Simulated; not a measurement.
A crystal relaxed with r2SCAN in a PAW code has space group P3m1 (No. 156) and a = 3.627 Å, c = 5.923 Å.

```tsv
atom	site	x	y	z
O	1c	0.6667	0.3333	0.9999
S	1b	0.3333	0.6667	0.4966
Xx	1c	0.6667	0.3333	0.6702
Xx	1b	0.3333	0.6667	0.0834
```

r2SCAN gives a direct gap of 2.15 eV at Γ. The HSE06 gap is direct at Γ: 2.66 eV. Meshes: r2SCAN 12×12×4, HSE06 6×6×4. r2SCAN's ε∞ is 3.5 along x and y, 3.6 along z.

Q: Which element is Xx?
A. Ba
B. Ca
C. Mg
D. Sr

A: C. Xx is Mg: Mg2SO as one 4-atom ordering (P3m1) on the wurtzite lattice. O is surrounded by 4 Mg at 1.95–2.15 Å; S is surrounded by 4 Mg at 2.33–2.45 Å; Mg is surrounded by 1 O at 1.95 Å and 3 S at 2.33 Å; Mg is surrounded by 3 O at 2.15 Å and 1 S at 2.45 Å.

These are computed values for a spin-unpolarised cell that may be hypothetical; none is a measurement.

The meshes of the hybrids are coarse, so their gaps aren't converged to the digits shown.

Cost: 7 timed runs behind this (inputs of 4 atoms) took 7.5 s to 2 min of wall time each (median 40 s), on 2 threads (processor not recorded). For example: r2SCAN single point, 13 s; r2SCAN relaxation, 40 s; HSE06 single point, 68 s. This isn't a like-for-like benchmark. The program was a development build.
